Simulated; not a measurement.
**Stability checks on a candidate for SiO2**

It was reached by relaxing an invented guess, and it needn't be the stable form of this composition.

Computed with an electronic-structure code, DFT PBE, scalar-relativistic, plane waves, PAW. The final run on the 3-atom cell used 420 eV, a Γ-centred 8×8×6 mesh, 0.02 eV smearing and no spin polarisation.

```cif
data_structure
_symmetry_space_group_name_H-M 'C2'
_symmetry_Int_Tables_number 5
_cell_length_a 4.0085
_cell_length_b 4.0088
_cell_length_c 5.0294
_cell_angle_alpha 90.000
_cell_angle_beta 90.469
_cell_angle_gamma 90.000
_cell_volume 80.82
loop_
_atom_site_label
_atom_site_type_symbol
_atom_site_symmetry_multiplicity
_atom_site_Wyckoff_symbol
_atom_site_fract_x
_atom_site_fract_y
_atom_site_fract_z
_atom_site_occupancy
Si1 Si 2 b 0.50000 0.49995 0.50000 1
O1 O 4 c 0.25174 0.24995 0.67069 1
```

Formation energies are uncorrected and refer to the elements' standard structures at the same level (O₂ as a molecule).

Problem. These tests were run: energy against the elements; phonons on a 4×4×1 q mesh. What do they show?

Solution.

```csv
test,result
energy against the elements,−2.534 eV/atom
phonons on a 4×4×1 q mesh,"no imaginary mode on the mesh, but the interpolation dips to 21i cm⁻¹ between its points"
```

It fails none of these tests outright. Whether a mixture of other phases lies lower isn't tested here. Undecided within the accuracy: phonons on a 4×4×1 q mesh.

Weakly bound directions are ill-defined at this level, which has no dispersion term. The run for the phonons used an 8×8×6 k mesh. Another cell of SiO2 relaxed alike, in Cc, lies 251 meV/atom lower, so this cell isn't the stable form at this level.

Wall-clock times, where recorded: PBE single point (3 atoms), 1.8 s; PBE cell relaxation (2 runs, 3 to 12 atoms), 50 to 88 s each; PBE phonon run, 6.9 min. They ran on one thread of Intel Xeon Platinum 8488C (Sapphire Rapids). Launch command of the longest: `dft run input.yaml --threads 1 --pin off --max-ram 2048MiB --backend cpu --events-out ev --progress --plain --runs-dir out`. This isn't a like-for-like benchmark. The hosts were shared with other jobs. The program was a development build.
